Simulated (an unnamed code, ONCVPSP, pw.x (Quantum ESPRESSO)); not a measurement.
# cobalt (Co): does the ONCV potential hold in the solid?

* Element: Co
* Generator: ONCVPSP 4.0.1.1 (patched build)
* Type: optimised norm-conserving Vanderbilt (ONCV)
* Functional: PBE
* Relativity: scalar-relativistic
* Frozen core: [Ne]
* Valence charge: 17
* Reference configuration: 3s2 3p6 3d7 4s2
* Partial waves: 3s+4s: rc 1.20 bohr, ncon 4, nbas 9, qcut 7.9 1/bohr, 2 projectors; 3p: rc 1.15 bohr, ncon 4, nbas 7, qcut 10.6 1/bohr, 2 projectors, debl 0.6 Ha; 3d: rc 1.40 bohr, ncon 4, nbas 9, qcut 10 1/bohr, 1 projector
* Local potential: polynomial inside 1.10 bohr (lpopt 3, dvloc0 4 Ha)
* Core correction: Teter function, fcfact 1.75, rcfact 1.5

In the p channel the program set the typed energies aside and used -2.412, 0.250 Ha.

Atomic tests: cutoffs needed: 44 Ha and 62 Ha (the cutoffs (Ha) at which the residual kinetic energy of the hardest occupied pseudo-wave falls to 1 and 0.1 mHa per electron); ghost test: no bound ghost flagged; no localised positive-energy state flagged; largest excitation error: -473 meV (all-electron minus pseudo) for 3s1 3p6 3d7 4s2, out of 4 test configurations.

Crystal test: bcc Co in pw.x 7.5, no spin, 17³ k-points, Fermi–Dirac smearing 0.01 Ry, cutoffs 145/580 Ry. The lattice is a test structure that the element need not adopt, and mesh and smearing are coarse. Spin polarisation and strong correlation are left out, which matters for this element.

pw.x input:

```
&control
  calculation='scf', prefix='x', pseudo_dir='./', outdir='./tmp', tstress=.true., disk_io='none'
/
&system
  ibrav=0, nat=1, ntyp=1, ecutwfc=145, ecutrho=580, nbnd=17,
  occupations='smearing', smearing='fd', degauss=0.01
/
&electrons
  conv_thr=1e-09, mixing_beta=0.4, electron_maxstep=70
/
ATOMIC_SPECIES
Co 1.0 Co.UPF
CELL_PARAMETERS angstrom
  -1.38461036 1.38461036 1.38461036
  1.38461036 -1.38461036 1.38461036
  1.38461036 1.38461036 -1.38461036
ATOMIC_POSITIONS crystal
Co 0.0000 0.0000 0.0000
K_POINTS automatic
17 17 17 0 0 0
```

```bash
pw.x < Co.scf.in > Co.scf.out
```

Task: How does the run end?

Result: It converges; the pressure is 1.07 GPa against -0.22 GPa from all-electron LAPW.  The log shows:

```
     using ibrav=0 with symmetry is DISCOURAGED, use correct ibrav instead
     lattice parameter (alat)  =       4.5320  a.u.
     unit-cell volume          =      71.6538 (a.u.)^3
     number of electrons       =        17.00
     number of Kohn-Sham states=           17
     kinetic-energy cutoff     =     145.0000  Ry
     charge density cutoff     =     580.0000  Ry
     scf convergence threshold =      1.0E-09
     Exchange-correlation= PBE
     number of k points=   165  Fermi-Dirac smearing, width (Ry)=  0.0100
     iteration #  1     ecut=   145.00 Ry     beta= 0.40
     total energy              =    -289.96831964 Ry
     estimated scf accuracy    <       0.00483526 Ry
     iteration #  2     ecut=   145.00 Ry     beta= 0.40
     total energy              =    -289.96957226 Ry
     estimated scf accuracy    <       0.00126111 Ry
     iteration #  3     ecut=   145.00 Ry     beta= 0.40
     total energy              =    -289.96977822 Ry
     estimated scf accuracy    <       0.00007054 Ry
     iteration #  4     ecut=   145.00 Ry     beta= 0.40
     total energy              =    -289.96978200 Ry
     estimated scf accuracy    <       0.00000114 Ry
     iteration #  5     ecut=   145.00 Ry     beta= 0.40
     total energy              =    -289.96978225 Ry
     estimated scf accuracy    <       0.00000017 Ry
     iteration #  6     ecut=   145.00 Ry     beta= 0.40
     the Fermi energy is    19.3272 ev
!    total energy              =    -289.96978226 Ry
     estimated scf accuracy    <          6.2E-10 Ry
     smearing contrib. (-TS)   =      -0.01408447 Ry
     The total energy is F=E-TS. E is the sum of the following terms:
     one-electron contribution =    -133.37677333 Ry
     hartree contribution      =      77.90613914 Ry
     xc contribution           =     -33.50576841 Ry
     ewald contribution        =    -200.97929519 Ry
     convergence has been achieved in   6 iterations
          total   stress  (Ry/bohr**3)                   (kbar)     P=       10.66
     Message from routine punch:
     Nothing written, as per user request (disk_io='none')
```

Time and hardware: one of the runs behind this, made with ONCVPSP, took 3.9 s on one thread of AMD EPYC 7R43. Launch command: `oncvpsp.x < Co.dat > Co.out`. The machine was shared, so the time is rough.
